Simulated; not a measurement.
**Al started on a Sr site next to H started in the widest void in cubic perovskite SrTiO3, 41 atoms, charge +1**

All numbers come from an electronic-structure code (PAW, plane waves, no spin–orbit coupling) at the single k point (¼, ¼, ¼) without its symmetry partners. The atoms were relaxed with PBEsol in a fixed cell; other functionals are single points on those atoms unless said otherwise. The valence top and gap of the host come from its small cell on a dense mesh, with the band extrema sought between the mesh points, lined up by the mean potential, PBEsol gap 1.85 eV, r²SCAN gap 2.29 eV. The charge correction uses an assumed dielectric constant of 300.

Cell: a = 7.783 Å, b = 7.783 Å, c = 7.783 Å, α = 90.00°, β = 90.00°, γ = 90.00°.

Nearest atoms after relaxation, from the placed atom (for vacancies from the middle of the vacant sites): O at 1.81 Å, O at 1.81 Å, O at 1.82 Å, O at 1.82 Å, H at 2.47 Å, Ti at 2.86 Å, Ti at 2.87 Å, Ti at 2.90 Å.

Chemical potentials μ are those of reference phases of the elements at zero temperature by the same functional (the usual solids, diamond for C, grey Sn, and the molecules H2, N2, O2, F2, Cl2, Br2 and S8).

| functional | E(defect) − E(host) − Σ nμ + q·E_VBM (eV) | monopole (eV) | alignment (eV) | formation energy at E_F = VBM (eV) | moment (μB) | wall time, shared host |
| --- | --- | --- | --- | --- | --- | --- |
| PBEsol | 2.18 | 0.01 | -0.43 | 1.76 | 1.0 | 4.1 min on 7 threads of Neoverse-V2 (relaxation) |
| r²SCAN | 2.39 | 0.01 | -0.43 | 1.97 | 1.0 | 44 s on 7 threads of Neoverse-V2 |

(1) How does the monopole term follow by hand for this cubic cell?

The charge may sit partly in a band of the host, at the cell's one k point and not at the band edge; then the formation energy is too high and the charge correction doesn't apply as it stands.

All elements are taken at their own reference at once; growth conditions shift these energies, within the limits that competing phases set.

The ideal cubic host may itself distort, and that gain is in these energies.

One k point and a cell of this size can leave errors of several tenths of an eV in such numbers.

## Answers

(1) q²·α·e²/(4πε₀)/(2εL) with the Madelung constant α = 2.837 and e²/4πε₀ = 14.40 eV·Å: 1 × 2.837 × 14.40 / (2 × 300 × 7.783) = 0.01 eV.
